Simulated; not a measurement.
# Y3Ge4Pd4: reading a single point

```yaml
crystal:
  lattice:
    - [-0.05899, 6.93918, 0.05815]
    - [4.06885, -0.03488, -0.00407]
    - [2.01174, 3.39463, -6.88936]
  atoms:
    - { symbol: Ge, position: [0.21121, 0.21468, 0.57864] }
    - { symbol: Ge, position: [0.78153, 0.78604, 0.42886] }
    - { symbol: Pd, position: [0.36815, 0.88715, 0.24172] }
    - { symbol: Y, position: [0.63391, 0.11610, 0.74470] }
    - { symbol: Ge, position: [0.68402, 0.49679, 0.00830] }
    - { symbol: Ge, position: [0.30573, 0.51911, 0.00112] }
    - { symbol: Y, position: [0.37150, 0.68635, 0.64890] }
    - { symbol: Pd, position: [0.96288, 0.67423, 0.65640] }
    - { symbol: Pd, position: [0.62493, 0.32459, 0.33995] }
    - { symbol: Pd, position: [0.03183, 0.32889, 0.33829] }
    - { symbol: Y, position: [0.00483, 0.99920, 0.01090] }
```

The numbers come from plane-wave PAW DFT: LDA, no spin polarisation, 420 eV, 3×5×3 (shifted by 0.5, 0.5, 0 steps) k points, fermi-dirac occupations (width 0.1 eV). Nothing was relaxed.

- Formation energy: -0.56 eV an atom against the elements' usual phases (free molecules for gases, crystals otherwise, with no correction for O₂ or N₂), so it is bound against them; other compounds may still compete. Relaxing would lower it.
- Contacts: Ge–Pd at 2.40 Å: least valence density 0.52 e/Å³ and ELF 0.37 there. Ge–Y at 2.48 Å: least valence density 0.41 e/Å³ and ELF 0.24 there. Ge–Ge at 2.65 Å: least valence density 0.32 e/Å³ and ELF 0.54 there. These are pseudo-fields; inside the PAW spheres they differ from the all-electron ones.
- Forces: The largest is on Ge1: 3.44 eV/Å, components (0.15, -2.97, 1.73). It makes 127° with the line to a nearest neighbour, Y7 at 2.48 Å.
- Electronic structure: It is a metal, with about 6 states/eV a cell as the mean within 0.25 eV of the Fermi level, mostly Y d (34 %), Ge p (32 %) and Pd d (25 %).
- Charges: Bader charges in e: Y +1.10 to +1.49, Ge -0.83 to -0.27, Pd -0.76 to -0.26. In the mean Y gives up most and Pd takes most.

Origin: a cell with a point defect, so it need not be a known compound. Caveats: the k mesh is coarse if the cell is a metal; atoms or cell far from equilibrium.

Run time: the run behind this (11 atoms in its input) took 2.3 min (wall time) on 2 threads (processor not recorded). The program was a development build.
